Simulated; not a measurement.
Relaxed sheet of MgIBr (a trial structure of the 1T type), cell area A = 13.804 Å²:

```yaml
crystal:
  lattice:
    - [3.99242, 0.00000, 0.00000]
    - [-1.99621, 3.45753, 0.00000]
    - [0.00000, 0.00000, 32.00000]
  periodic: [true, true, false]
  atoms:
    - { symbol: Mg, position: [0.00000, 0.00000, 0.50299] }
    - { symbol: Br, position: [0.33333, 0.66667, 0.54832] }
    - { symbol: I, position: [0.66667, 0.33333, 0.44869] }
```

All numbers below come from DFT PBE+D3(BJ), scalar-relativistic, plane waves, PAW. Cutoff 420 eV; k points 9×9×1 on the computed 3-atom cell (Γ-centred); Gaussian smearing, width 0.02 eV; no spin polarisation. No periodic images along c.

Under strain along x with y held, atoms relaxed, stress positive in compression; ΔE is the free energy at this smearing, of which the stress is the derivative:

```csv
strain (%),σxx (N/m),σyy (N/m),ΔE (meV/cell),thickness (Å)
-2,0.743,0.173,6.18,3.217
+2,-0.647,-0.183,5.77,3.161
```

Question: Which in-plane elastic constants follow from the stresses?

Answer: Central differences over Δε = 0.04 give C11 = 34.8 N/m from the stress along the strain and C12 = 8.9 N/m from the stress across it. The sheet is hexagonal, so C22 = C11: Poisson's ratio is C12/C11 = 0.26, Young's modulus (C11² − C12²)/C11 = 32 N/m and the shear modulus (C11 − C12)/2 = 12.9 N/m.

Question: Do the energies agree?

Answer: The second difference [ΔE(−ε) + ΔE(+ε)]/(A·ε²) = (6.18 + 5.77) meV/(13.804 Å² × 0.0004) × 16.02 N/m per eV/Å² = 34.7 N/m should equal C11 = 34.8 N/m; they differ by 0.2 %, so the two routes agree. The stress in compression and in tension differ in size because of the third-order constants.

Question: The unstrained thickness between the outer atoms is 3.188 Å. How does it respond?

Answer: d ln t/dε = (3.161 − 3.217)/(3.188 × 0.04) = -0.44: the sheet thins as it is stretched, as its bonds turn towards the plane.

Question: The gap on the k mesh is 3.485 eV at −2 %, 3.567 eV unstrained and 3.538 eV at +2 %. What is its slope?

Answer: On the stretched side -15 meV a percent, on the compressed side 41 meV a percent. The slopes differ, though both band edges stay at the same k points of the mesh: the gap curves with strain, or bands of different character cross there.

Wall times with 3 atoms in the input, where recorded: PBE+D3(BJ) cell relaxation, 29 s; PBE+D3(BJ) relaxation (3 runs), 99 s to 2.1 min each. They ran on one thread (processor not recorded). This isn't a like-for-like benchmark. The program was a development build.
